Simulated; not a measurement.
**ScAl3N4: what a guessed cell relaxes into**

Aim: relax a trial structure of ScAl3N4 and see where it ends.

Method: DFT PBE, scalar-relativistic, plane waves, PAW.

**1. The starting structure**

It takes space group I4/mmm (No. 139, tetragonal). Conventional cell: a = 4.739 Å, b = 4.739 Å, c = 9.479 Å, α = 90.00°, β = 90.00°, γ = 90.00°. Around Sc (site symmetry 4/mmm) lie 6 N at 2.37 Å. Al (site symmetry -4m2) is surrounded by 6 N at 2.37 Å. Al (site symmetry 4/mmm) has 6 N at 2.37 Å as nearest neighbours. N (site symmetry mmm) has 2 Sc at 2.37 Å and 4 Al at 2.37 Å as nearest neighbours. N (site symmetry 4mm) is surrounded by 5 Al at 2.37 Å and 1 Sc at 2.37 Å.

Coordinates:

```
CELL_PARAMETERS angstrom
-2.36967 2.36967 4.73934
2.36967 -2.36967 4.73934
2.36967 2.36967 -4.73934
ATOMIC_POSITIONS crystal
Sc 0.50000 0.50000 0.00000
Al 0.75000 0.25000 0.50000
Al 0.25000 0.75000 0.50000
Al 0.00000 0.00000 0.00000
N 0.50000 0.00000 0.50000
N 0.00000 0.50000 0.50000
N 0.25000 0.25000 0.00000
N 0.75000 0.75000 0.00000
```

The start is an ordering of an alloy on its end members' structure types: elements ordered on the sites of the ScN type, Al/Sc on Sc (I4/mmm, No. 139).

**2. A first look at the guess**

Contents of input.yaml:

```yaml
crystal:
  lattice:
    - [-2.36966877, 2.36966877, 4.73933754]
    - [2.36966877, -2.36966877, 4.73933754]
    - [2.36966877, 2.36966877, -4.73933754]
  atoms:
    - { symbol: Sc, position: [0.5, 0.5, 0.0] }
    - { symbol: Al, position: [0.75, 0.25, 0.5] }
    - { symbol: Al, position: [0.25, 0.75, 0.5] }
    - { symbol: Al, position: [0.0, 0.0, 0.0] }
    - { symbol: "N", position: [0.5, 0.0, 0.5] }
    - { symbol: "N", position: [0.0, 0.5, 0.5] }
    - { symbol: "N", position: [0.25, 0.25, 0.0] }
    - { symbol: "N", position: [0.75, 0.75, 0.0] }
basis:
  ecutwfc: 420
kpoints:
  mp_grid: { grid: [6, 6, 6] }
hamiltonian:
  xc: pbe
scf:
  occupations: { method: gaussian, width: 0.1 }
  lower_state_search: "off"
output:
  forces: true
  stress: true
  eigenvalues: true
```

The run is started by

```bash
dft run input.yaml --threads 1 --pin off --max-ram 2560MiB --backend cpu --events-out ev --progress --plain --runs-dir out
```

The log of the run (excerpt; [...] marks lines left out):

```text
[...]
SCF converged after 7 iterations
Free energy (F): -5289.020650 eV
[...]
E sigma→0 (E₀):  -5289.020522 eV
Entropy (-TS):   -0.000257 eV (-0.032 meV/atom)
Fermi energy:    7.097481 eV
[...]
--- Forces (eV/Å), atoms counted from 1 ---
  atom   1  Sc     0.00000000     0.00000000     0.00000000
  atom   2  Al    -0.00000000    -0.00000000     0.00000000
  atom   3  Al     0.00000000     0.00000000     0.00000000
  atom   4  Al    -0.00000000     0.00000000     0.00000000
  atom   5  N      0.00000000     0.00000000    -0.00000000
  atom   6  N      0.00000000     0.00000000    -0.00000000
  atom   7  N      0.00000000    -0.00000000    -0.78187849
  atom   8  N      0.00000000     0.00000000     0.78187849
[...]
--- Stress (GPa, compression-positive) ---
      -37.764957       0.000000       0.000000
        0.000000     -37.764957       0.000000
        0.000000       0.000000     -39.217498
  P = ⅓ Tr σ = -38.2491 GPa (-382.491 kbar)
--- Band table (eV; the first three rows and the last of 30) ---
  k-point 0: bands = ["-41.9614", "-20.5813", "-20.5302", "-20.5302", "-7.0808", "-5.2538", "-5.2140", "-5.0982", "2.5275", "3.0404", "3.0404", "3.6963", "3.8941", "3.8941", "4.2711", "5.4340", "5.4340", "6.8539", "6.9809", "6.9809", "7.1874", "8.6918", "9.1727", "10.1746", "10.1746", [...]
[...]
```

It took 5.4 s on 1 thread of Arm Neoverse V1, shared host; peak memory 0.39 GiB.

Read-out: pressure -38.2 GPa, largest force 0.78 eV/Å, gap on this mesh 0.21 eV. A cheap, loose relaxation comes first.

**3. Rough relaxation on the coarse mesh**

Changes to input.yaml since step 2:

```diff
@@ -27 +27,6 @@
   eigenvalues: true
+relax:
+  adjacent_minimum: "off"
+  f_tol: 0.04
+  max_steps: 70
+  cell: { stress_tol: 0.4 }
```

The run is started by

```bash
dft run input.yaml --threads 1 --pin off --max-ram 2560MiB --backend cpu --events-out ev --progress --plain --runs-dir out
```

The log of the run:

```text
Warning: RAYON_NUM_THREADS=1 ignored (pool sized by the plan → 1); use --threads N
Engine: dft, aarch64-unknown-linux-gnu
Pseudopotentials: kind: paw
Pseudopotential: Sc, paw, valence charge 11, recommended cutoff 420 eV (normal), Sc.paw
Pseudopotential: Al, paw, valence charge 3, recommended cutoff 420 eV (normal), Al.paw
Pseudopotential: N, paw, valence charge 5, recommended cutoff 420 eV (normal), N.paw
Functional definition: PBE
  parameter kappa = 0.804
  parameter beta = 0.06672455060314922
  exchange = pbe_x(kappa = kappa, mu = beta*pi^2/3)
  correlation = pbe_c(beta = beta)
Crystal: 8 atoms, lattice volume = 106.452 Å³
Basis set: ecut = 420 eV, 2087 PW (Γ), exchange–correlation on 80×80×80 points (8 copies of the dense FFT grid, shifted against one another)
Bands: 28, of which v1, the nominal top of the filled ones, is band 20 counted from 1 (19 counted from 0)
Symmetry: 16 space group operations
Space group: I4/mmm (ITA 139), of the structure as read, at distance tolerance 4.7e-5 Å
k-points: 30 of 216
Non-local potential: Sc, projectors of the file, l = 0: 3, l = 1: 2, l = 2: 3, l = 3: 1
Non-local potential: Al, projectors of the file, l = 0: 2, l = 1: 2, l = 2: 1
Non-local potential: N, projectors of the file, l = 0: 2, l = 1: 2, l = 2: 1
PAW form: soft (Blöchl's): semilocal exchange-correlation on the pseudo side does not see the compensation charge
PAW one-centre angular grid: Sc, 590 points (default); XC on 64 Gauss nodes
PAW one-centre angular grid: Al, 110 points (default); XC on 64 Gauss nodes
PAW one-centre angular grid: N, 110 points (default); XC on 64 Gauss nodes
Initial density: superposition of atomic densities (neutral atoms: chi_scale 0, normalization atom), corrected by the library's trained network
Initial wavefunctions: pseudopotential atomic-orbital guess
Functional: x = pbe(κ = 0.804, μ = 0.2195149727645171), c = pbe(β = 0.06672455060314922)
SCF iter   1: F=—  HF=-5289.021715 eV  |F-HF|=—  |Δ(HF+E_count)|=         —  Δρ=1.92e-3  dr2=7.00e-3  ethr=1.77e-3  ⟨swp⟩=6.7  Hψ=4008  notcnv=0
preconditioner: auto → Resta (q_TF=auto, 2.318 Å⁻¹)  ε∞=6.3  [insulator: Δε(μ)=0.230 eV  Ē_g=8.841 eV  σ=0.100 eV  W_gap=0.89  n_scr=22 (ndim 8)  ℏωp=20.4 eV  f_vac=0.000  D(μ)=0.04/eV (n_scr^D=0)  ε∞_Penn≈6.3]
SCF iter   2: F=—  HF=-5289.020604 eV  |F-HF|=—  |Δ(HF+E_count)|=   1.11e-3  Δρ=1.25e-3  dr2=1.15e-3  ethr=1.75e-5  ⟨swp⟩=2.3  Hψ=1314  notcnv=0
SCF iter   3: F=—  HF=-5289.020595 eV  |F-HF|=—  |Δ(HF+E_count)|=   8.82e-6  Δρ=4.93e-4  dr2=3.88e-4  ethr=2.87e-6  ⟨swp⟩=2.0  Hψ=1108  notcnv=0
SCF iter   4: F=—  HF=-5289.020600 eV  |F-HF|=—  |Δ(HF+E_count)|=   4.77e-6  Δρ=1.66e-4  dr2=2.66e-5  ethr=9.70e-7  ⟨swp⟩=2.2  Hψ=1060  notcnv=0
SCF iter   5: F=—  HF=-5289.020650 eV  |F-HF|=—  |Δ(HF+E_count)|=   5.00e-5  Δρ=6.65e-5  dr2=5.63e-6  ethr=6.65e-8  ⟨swp⟩=2.0  Hψ=1216  notcnv=0
SCF iter   6: F=—  HF=-5289.020650 eV  |F-HF|=—  |Δ(HF+E_count)|=   7.80e-8  Δρ=2.22e-5  dr2=3.18e-7  ethr=1.41e-8  ⟨swp⟩=2.0  Hψ=1099  notcnv=0
SCF iter   7: F=-5289.020650 eV  HF=-5289.020650 eV  |F-HF|=4.28e-9  |Δ(HF+E_count)|=   1.74e-7  Δρ=3.25e-6  dr2=8.40e-9  ethr=2.50e-10  ⟨swp⟩=8.3  Hψ=3287  notcnv=0
SCF 1 converged in 7 iterations: F = -5289.020650 eV  dr2 = 8.40e-9
relax step   1: F+E_penalty+E_count = -5289.02065009 eV  Δ(F+E_penalty+E_count) = +0.000e0 eV  max|allowed force component| = 7.819e-1 eV/Å  Δτ_max = 0.0000 Å  P = -38.249 GPa  Ω = 106.452 Å³  (7 SCF iters, dr2 threshold 1.00e-7 eV, accepted)
Crystal: 8 atoms, lattice volume = 91.979 Å³
Basis set: ecut = 420 eV, 1791 PW (Γ), exchange–correlation on 80×80×80 points (8 copies of the dense FFT grid, shifted against one another)
Initial density: handed on by an earlier stage of this run
Initial wavefunctions: those handed on with the density
iter 1 solved again at ethr=1.08e-3 eV; its pass at ethr=3.10e-3 eV (dr2=4.31e-1 eV) is discarded
SCF iter   1: F=—  HF=-5292.409105 eV  |F-HF|=—  |Δ(HF+E_count)|=         —  Δρ=1.90e-2  dr2=4.33e-1  ethr=1.08e-3  ⟨swp⟩=1.0  Hψ=4655  notcnv=0
preconditioner: auto → none  [insulator: Δε(μ)=1.645 eV  Ē_g=9.959 eV  σ=0.100 eV  W_gap=1.00  n_scr=14 (ndim 8)  ℏωp=21.9 eV  f_vac=0.000  D(μ)=0.00/eV (n_scr^D=0)  ε∞_Penn≈5.8]
SCF iter   2: F=—  HF=-5292.289829 eV  |F-HF|=—  |Δ(HF+E_count)|=   1.19e-1  Δρ=3.95e-3  dr2=1.00e-2  ethr=1.08e-3  ⟨swp⟩=2.3  Hψ=1582  notcnv=0  defer=2
SCF iter   3: F=—  HF=-5292.287821 eV  |F-HF|=—  |Δ(HF+E_count)|=   2.01e-3  Δρ=1.66e-3  dr2=1.77e-3  ethr=2.50e-5  ⟨swp⟩=1.1  Hψ=1014  notcnv=0  defer=3
SCF iter   4: F=—  HF=-5292.287651 eV  |F-HF|=—  |Δ(HF+E_count)|=   1.70e-4  Δρ=2.12e-4  dr2=3.46e-5  ethr=4.41e-6  ⟨swp⟩=2.4  Hψ=1271  notcnv=0  defer=3
SCF iter   5: F=—  HF=-5292.287637 eV  |F-HF|=—  |Δ(HF+E_count)|=   1.36e-5  Δρ=4.97e-5  dr2=1.83e-6  ethr=8.64e-8  ⟨swp⟩=2.2  Hψ=1161  notcnv=0  defer=3
SCF iter   6: F=-5292.287637 eV  HF=-5292.287637 eV  |F-HF|=3.71e-9  |Δ(HF+E_count)|=   7.72e-8  Δρ=8.10e-6  dr2=2.92e-8  ethr=2.00e-9  ⟨swp⟩=8.3  Hψ=3557  notcnv=0
SCF 2 converged in 6 iterations: F = -5292.287637 eV  dr2 = 2.92e-8
relax step   2: F+E_penalty+E_count = -5292.28763711 eV  Δ(F+E_penalty+E_count) = -3.267e0 eV  max|allowed force component| = 8.841e-1 eV/Å  Δτ_max = 0.0319 Å  P = -30.579 GPa  Ω = 91.979 Å³  energy of the carried Pulay correction = +3.366e-2 eV  (6 SCF iters, dr2 threshold 8.00e-7 eV, accepted)
Crystal: 8 atoms, lattice volume = 79.789 Å³
Basis set: ecut = 420 eV, 1567 PW (Γ), exchange–correlation on 80×80×80 points (8 copies of the dense FFT grid, shifted against one another)
iter 1 solved again at ethr=1.11e-3 eV; its pass at ethr=3.10e-3 eV (dr2=4.43e-1 eV) is discarded
SCF iter   1: F=—  HF=-5294.292800 eV  |F-HF|=—  |Δ(HF+E_count)|=         —  Δρ=2.22e-2  dr2=4.45e-1  ethr=1.11e-3  ⟨swp⟩=1.1  Hψ=4762  notcnv=0
preconditioner: auto → none  [insulator: Δε(μ)=2.292 eV  Ē_g=11.180 eV  σ=0.100 eV  W_gap=1.00  n_scr=14 (ndim 8)  ℏωp=23.5 eV  f_vac=0.000  D(μ)=0.00/eV (n_scr^D=0)  ε∞_Penn≈5.4]
SCF iter   2: F=—  HF=-5294.162121 eV  |F-HF|=—  |Δ(HF+E_count)|=   1.31e-1  Δρ=4.29e-3  dr2=8.73e-3  ethr=1.11e-3  ⟨swp⟩=2.3  Hψ=1513  notcnv=0
SCF iter   3: F=—  HF=-5294.159659 eV  |F-HF|=—  |Δ(HF+E_count)|=   2.46e-3  Δρ=1.86e-3  dr2=1.57e-3  ethr=2.18e-5  ⟨swp⟩=1.0  Hψ=1030  notcnv=0  defer=1
SCF iter   4: F=—  HF=-5294.159355 eV  |F-HF|=—  |Δ(HF+E_count)|=   3.03e-4  Δρ=1.60e-4  dr2=1.65e-5  ethr=3.93e-6  ⟨swp⟩=2.1  Hψ=1258  notcnv=0  defer=1
SCF iter   5: F=—  HF=-5294.159283 eV  |F-HF|=—  |Δ(HF+E_count)|=   7.19e-5  Δρ=4.23e-5  dr2=1.00e-6  ethr=4.13e-8  ⟨swp⟩=2.0  Hψ=1152  notcnv=0  defer=1
SCF iter   6: F=-5294.159283 eV  HF=-5294.159283 eV  |F-HF|=2.70e-8  |Δ(HF+E_count)|=   4.50e-8  Δρ=1.09e-5  dr2=6.42e-8  ethr=2.00e-9  ⟨swp⟩=8.1  Hψ=3597  notcnv=0
SCF 3 converged in 6 iterations: F = -5294.159283 eV  dr2 = 6.42e-8
relax step   3: F+E_penalty+E_count = -5294.15928329 eV  Δ(F+E_penalty+E_count) = -1.872e0 eV  max|allowed force component| = 4.506e-1 eV/Å  Δτ_max = 0.0563 Å  P = -12.971 GPa  Ω = 79.789 Å³  energy of the carried Pulay correction = +6.609e-2 eV  (6 SCF iters, dr2 threshold 8.00e-7 eV, accepted)
[... 11 lines left out ...]
relax step   4: F+E_penalty+E_count = -5294.35341897 eV  Δ(F+E_penalty+E_count) = -1.941e-1 eV  max|allowed force component| = 5.384e-1 eV/Å  Δτ_max = 0.0539 Å  P = +7.916 GPa  Ω = 72.538 Å³  energy of the carried Pulay correction = +8.748e-2 eV  (6 SCF iters, dr2 threshold 8.00e-7 eV, accepted)
[... 12 lines left out ...]
relax step   5: F+E_penalty+E_count = -5294.41453520 eV  Δ(F+E_penalty+E_count) = -6.112e-2 eV  max|allowed force component| = 2.984e-2 eV/Å  Δτ_max = 0.0256 Å  P = +0.080 GPa  Ω = 74.834 Å³  energy of the carried Pulay correction = +8.052e-2 eV  (6 SCF iters, dr2 threshold 8.00e-7 eV, accepted)
[... 12 lines left out ...]
relax step   6: F+E_penalty+E_count = -5294.39567242 eV  Δ(F+E_penalty+E_count) = +1.886e-2 eV  max|allowed force component| = 3.088e-2 eV/Å  Δτ_max = 0.0000 Å  P = -0.400 GPa  Ω = 74.834 Å³  stress off target by 4.37e-1 GPa  SCF on the basis re-selected at this cell (its energy is not comparable with the rows above)  (6 SCF iters)
[... 14 lines left out ...]
relax step   7: F+E_penalty+E_count = -5294.39628463 eV  Δ(F+E_penalty+E_count) = -6.122e-4 eV  max|allowed force component| = 1.028e-3 eV/Å  Δτ_max = 0.0015 Å  P = -0.003 GPa  Ω = 74.705 Å³  energy of the carried Pulay correction = +4.008e-4 eV  (6 SCF iters, dr2 threshold 4.77e-7 eV, accepted)
iter 1 solved again at ethr=5.16e-9 eV; its pass at ethr=3.10e-3 eV (dr2=2.06e-6 eV) is discarded
SCF iter   1: F=—  HF=-5294.395686 eV  |F-HF|=—  |Δ(HF+E_count)|=         —  Δρ=1.37e-5  dr2=2.74e-8  ethr=5.16e-9  ⟨swp⟩=3.3  Hψ=6817  notcnv=0
preconditioner: auto → none  [insulator: Δε(μ)=1.962 eV  Ē_g=11.683 eV  σ=0.100 eV  W_gap=1.00  n_scr=14 (ndim 8)  ℏωp=24.3 eV  f_vac=0.000  D(μ)=0.00/eV (n_scr^D=0)  ε∞_Penn≈5.3]
SCF iter   2: F=—  HF=-5294.395761 eV  |F-HF|=—  |Δ(HF+E_count)|=   7.44e-5  Δρ=6.57e-6  dr2=7.41e-9  ethr=6.85e-11  ⟨swp⟩=2.1  Hψ=1450  notcnv=0
iter 3 did not close the SCF: its close was put off for the readings that it lacked (scf_convergence_deferred on its scf_iter line)
SCF iter   3: F=-5294.395761 eV  HF=-5294.395761 eV  |F-HF|=3.46e-9  |Δ(HF+E_count)|=   9.93e-9  Δρ=3.11e-6  dr2=9.73e-10  ethr=1.85e-11  ⟨swp⟩=2.4  Hψ=1240  notcnv=0
iter 4 did not close the SCF: its close was put off for the readings that it lacked (scf_convergence_deferred on its scf_iter line)
SCF iter   4: F=-5294.395761 eV  HF=-5294.395761 eV  |F-HF|=2.15e-10  |Δ(HF+E_count)|=   3.41e-9  Δρ=7.60e-7  dr2=5.34e-11  ethr=2.43e-12  ⟨swp⟩=2.0  Hψ=1316  notcnv=0
iter 5 did not close the SCF: its close was put off for the readings that it lacked (scf_convergence_deferred on its scf_iter line)
SCF iter   5: F=-5294.395761 eV  HF=-5294.395761 eV  |F-HF|=4.55e-12  |Δ(HF+E_count)|=  2.21e-10  Δρ=1.74e-7  dr2=1.02e-11  ethr=1.00e-12  ⟨swp⟩=1.0  Hψ=836  notcnv=0
SCF iter   6: F=-5294.395761 eV  HF=-5294.395761 eV  |F-HF|=9.09e-13  |Δ(HF+E_count)|=  7.28e-12  Δρ=6.59e-8  dr2=2.16e-12  ethr=1.00e-12  ⟨swp⟩=1.8  Hψ=2058  notcnv=0
SCF 8 converged in 6 iterations: F = -5294.395761 eV  dr2 = 2.16e-12
relax step   8: F+E_penalty+E_count = -5294.39576060 eV  Δ(F+E_penalty+E_count) = +5.240e-4 eV  max|allowed force component| = 9.599e-4 eV/Å  Δτ_max = 0.0000 Å  P = -0.011 GPa  Ω = 74.705 Å³  stress off target by 2.25e-2 GPa  SCF on the basis re-selected at this cell (its energy is not comparable with the rows above)  (6 SCF iters)
basis re-selected at this cell: Δ(F+E_penalty+E_count) = +5.240e-4 eV, ΔP = -0.008 GPa vs the last step (what re-selecting the basis moved, of the pressure what is left beyond the Pulay correction that the steps carried, after the strain that the cell walked since its last selection, with what the two solves' SCF thresholds leave and, on support functions, any second-order correction that the steps lacked; it is no measure of the basis error at this ecutwfc). This SCF's stress stands 2.25e-2 GPa from its target on what of the cell is left free (relax.cell.stress_tol is 4.00e-1 GPa) and its largest allowed force component is 9.60e-4 eV/Å (relax.f_tol is 4.00e-2 eV/Å): within both
SCF converged after 6 iterations
Free energy (F): -5294.395761 eV
Harris-Foulkes:  -5294.395761 eV  (|F-HF|=9.09e-13)
Internal energy: -5294.395761 eV  (E = F + TS)
E sigma→0 (E₀):  -5294.395761 eV
Fermi energy:    12.423499 eV
--- Per-component energies (eV) ---
  E_band       = 7.691876
  E_kinetic    = 877.995752
  E_local      = -1535.507684  (includes V_loc(G=0)·N_el)
  E_nonlocal   = 286.871056
  E_hartree    = 558.003688
  E_xc         = -474.636562
  E_vxc        = -536.335434  (∫ρ·V_xc dr)
  E_paw        = -2865.134999  (= ΣΔE_a)
  E_vpaw       = -201.339627  (= ΣTr[D̂ρ^β])
  E_aug_tail   = 0.000397  (compensation charges beyond the density's cutoff)
  E_ewald      = -2141.987408
  E_smearing   = -0.000000  (= −TS)
  E_closure    = 0.000000  (closes the sum)
  Σ components = -5294.395761   (vs F -5294.395761, Δ=0.00e0)
--- Forces (eV/Å), atoms counted from 1 ---
  atom   1  Sc    -0.00000000     0.00000000     0.00000000
  atom   2  Al    -0.00000000    -0.00000000     0.00000000
  atom   3  Al     0.00000000    -0.00000000     0.00000000
  atom   4  Al    -0.00000000     0.00000000     0.00000000
  atom   5  N      0.00000000     0.00000000     0.00000000
  atom   6  N      0.00000000     0.00000000     0.00000000
  atom   7  N      0.00000000    -0.00000000     0.00095987
  atom   8  N      0.00000000    -0.00000000    -0.00095987
  max |Σ_I F_I| component: 2.54e-17 eV/Å
--- Stress (GPa, compression-positive) ---
       -0.022470       0.000000       0.000000
        0.000000      -0.022470      -0.000000
       -0.000000      -0.000000       0.011281
  P = ⅓ Tr σ = -0.0112 GPa (-0.112 kbar)
--- Band table (eV; the first three rows and the last of 30) ---
  k-point 0: bands = ["-36.3027", "-15.1539", "-15.0853", "-15.0853", "-5.0275", "-1.9581", "-1.7480", "-1.6045", "5.4856", "5.8078", "5.8078", "6.9877", "6.9877", "7.1564", "7.7651", "9.4592", "9.4592", "11.0089", "11.4405", "11.4405", "13.4030", "14.6943", "15.3712", "15.3712", "16.1187", "17.1784", "18.0372", "18.4703"]
  k-point 1: bands = ["-36.3021", "-15.1538", "-15.1058", "-15.1032", "-4.6783", "-1.9453", "-1.8413", "-1.6739", "4.6822", "5.6469", "5.6912", "6.6529", "7.4988", "8.1131", "8.4713", "8.7630", "9.3644", "10.0435", "10.5332", "10.9709", "14.4703", "15.4255", "15.5688", "15.8063", "16.6483", "18.1256", "18.4135", "19.0809"]
  k-point 2: bands = ["-36.3009", "-15.1536", "-15.1438", "-15.1387", "-3.7621", "-2.2387", "-1.9095", "-1.7344", "3.6271", "4.4827", "6.3516", "6.4156", "8.0710", "8.5670", "8.5760", "9.1216", "9.2156", "9.3562", "9.7599", "10.5391", "15.8515", "15.9050", "16.0668", "17.4661", "17.9539", "18.1210", "18.3675", "19.4722"]
  k-point 29: bands = ["-36.3024", "-15.1737", "-15.0872", "-15.0872", "-3.6417", "-3.5623", "-2.1076", "-1.6769", "5.0669", "5.0669", "7.2386", "7.3589", "8.3760", "9.1442", "9.1442", "9.2780", "9.3399", "9.3399", "10.8531", "10.8531", "13.5941", "13.5941", "13.8650", "14.5048", "16.1418", "17.2192", "17.5747", "18.2432"]
--- Relaxed structure (6 steps of the walk, 6 accepted, 2 SCFs on fresh bases) ---
  F+E_penalty+E_count = -5294.39576060 eV   max|allowed force component| = 9.599e-4 eV/Å   (the final SCF, on the basis selected at the relaxed cell)
  cell:  # Å, volume = 74.7054 Å³
    - [-2.1267641111806004, 2.1267641111806004, 4.12907824882136]
    - [2.1267641111806004, -2.1267641111806004, 4.12907824882136]
    - [2.1267641111806004, 2.1267641111806004, -4.12907824882136]
  atoms:
    - { symbol: Sc, position: [0.5, 0.5, 1.544869844768015e-34] }
    - { symbol: Al, position: [0.7499999999999999, 0.25000000000000006, 0.49999999999999994] }
    - { symbol: Al, position: [0.25000000000000006, 0.7499999999999999, 0.49999999999999994] }
    - { symbol: Al, position: [1.8301328628059782e-19, 1.8301328628059799e-19, 1.5445525686013136e-34] }
    - { symbol: N, position: [0.5, 1.8301328628059765e-19, 0.5] }
    - { symbol: N, position: [1.830132862805976e-19, 0.5, 0.5] }
    - { symbol: N, position: [0.23755005738645768, 0.23755005738645768, -2.3367260413852507e-34] }
    - { symbol: N, position: [0.7624499426135422, 0.7624499426135422, -2.7287361150811904e-34] }
```

Run time: 46 s. Hardware: 1 thread of Arm Neoverse V1, shared host; peak memory 0.42 GiB.

Relaxation path:

```
step  E - E(step 1) (eV/cell)  largest force component (eV/Å)  pressure (GPa)  volume (Å³)
   1                   0.0000                          0.7819          -38.25       106.45
   2                  -3.2670                          0.8841          -30.58        91.98
   3                  -5.1386                          0.4506          -12.97        79.79
   4                  -5.3328                          0.5384            7.92        72.54
   5                  -5.3939                          0.0298            0.08        74.83
   6                  -5.3750                          0.0309           -0.40        74.83
   7                  -5.3756                          0.0010            0.00        74.71
   8                  -5.3751                          0.0010           -0.01        74.71
```

Step 1 is the start. Steps 6, 8 each repeat the geometry before them on a plane-wave basis chosen anew, so the energy can jump there without any move.

Lengths and angles in the start's conventional setting:

|  | before | after | change |
| --- | --- | --- | --- |
| a (Å) | 4.739 | 4.254 | -10.3 % |
| b (Å) | 4.739 | 4.254 | -10.3 % |
| c (Å) | 9.479 | 8.258 | -12.9 % |
| volume (Å³/atom) | 13.31 | 9.34 | -29.8 % |
| shortest distance (Å) | 2.370 | 1.962 | -17.2 % |
| space group (0.01 Å) | I4/mmm | I4/mmm | same |

Forces and stress were held to the start's 16 operations: a distortion of lower symmetry was not tested.

(Continued in part 2 of 2.)
